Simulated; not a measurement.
Theory: DFT PBE, scalar-relativistic, plane waves, PAW. All cells share a 420 eV cutoff and Γ-centred k meshes spaced about 0.3 Å⁻¹ or finer (0.25 for metals, 2π included). No spin polarisation in the final relaxations.

All energies are static (0 K, no zero-point motion). All come from trial cells, and lower structures may exist.

**Question.** Which of these relaxed structures of TaAl₅B is the lowest in energy?
1.

```
CELL_PARAMETERS angstrom
1.82043 -18.59813 0.00000
1.82043 18.59813 0.00000
0.00000 0.00000 3.05264
ATOMIC_POSITIONS crystal
Ta 0.46601 0.53399 0.25000
Ta 0.53399 0.46601 0.75000
Al 0.76997 0.23003 0.75000
Al 0.23003 0.76997 0.25000
Al 0.69140 0.30860 0.75000
Al 0.92475 0.07525 0.75000
Al 0.07525 0.92475 0.25000
Al 0.61286 0.38714 0.75000
Al 0.15142 0.84858 0.25000
Al 0.38714 0.61286 0.25000
Al 0.84858 0.15142 0.75000
Al 0.30860 0.69140 0.25000
B 0.98809 0.01191 0.75000
B 0.01191 0.98809 0.25000
```

2.

```
CELL_PARAMETERS angstrom
2.97287 0.00000 0.00000
-1.48644 2.57458 0.00000
0.00000 0.00000 28.34609
ATOMIC_POSITIONS crystal
Ta 0.00000 0.00000 0.43951
Ta 0.00000 0.00000 0.56049
Al 0.66667 0.33333 0.27945
Al 0.00000 0.00000 0.20078
Al 0.33333 0.66667 0.12049
Al 0.66667 0.33333 0.04042
Al 0.33333 0.66667 0.95958
Al 0.66667 0.33333 0.64003
Al 0.33333 0.66667 0.35997
Al 0.00000 0.00000 0.79922
Al 0.66667 0.33333 0.87951
Al 0.33333 0.66667 0.72055
B 0.33333 0.66667 0.50009
B 0.66667 0.33333 0.49991
```

3.

```
CELL_PARAMETERS angstrom
3.19663 0.00000 0.00000
0.00000 3.19663 0.00000
0.00000 0.00000 10.72892
ATOMIC_POSITIONS crystal
Ta 0.00000 0.00000 0.00000
Al 0.50000 0.50000 0.80483
Al 0.50000 0.50000 0.19517
Al 0.00000 0.00000 0.65747
Al 0.00000 0.00000 0.34253
Al 0.50000 0.50000 0.50000
B 0.50000 0.50000 0.00000
```

**Answer.** 2. It has space group P-3m1 (No. 164); the next, 1, with space group Cmcm (No. 63), lies 26 meV/atom higher. Counting Al or Ta atoms around B (for each partner element, those within 1.25 times its shortest distance or 1.15 times the sum of covalent radii, where it is the nearest in units of that sum or under 1.3; a plus sign parts groups by distance over the sum of covalent radii), the lowest has B 6 and the next has B 6+1. The lowest holds B–B nets (shortest 1.72 Å); the next holds B–B chains (shortest 1.76 Å).

Spin–orbit coupling, which can matter for Ta, is left out. A magnetic state wasn't ruled out in cells without spin, among them P4/mmm. With atoms moved at random, P-3m1 came back. Without a clear test, and held by symmetry: Cmcm and P4/mmm. Some structure types and database cells were kept out of the candidates from the start, so a known form may be missing.

Time and hardware: 6 of the runs behind this (PBE cell relaxation; inputs of 7 to 14 atoms) took 10 s to 5 min of wall time each (median 65 s), on one thread of Intel Xeon Platinum 8488C (Sapphire Rapids). Launch command: `dft run input.yaml --threads 1 --pin off --max-ram 2560MiB --backend cpu --events-out ev --progress --plain --runs-dir out`. The hosts were shared, so the times are rough. The program was a development build.
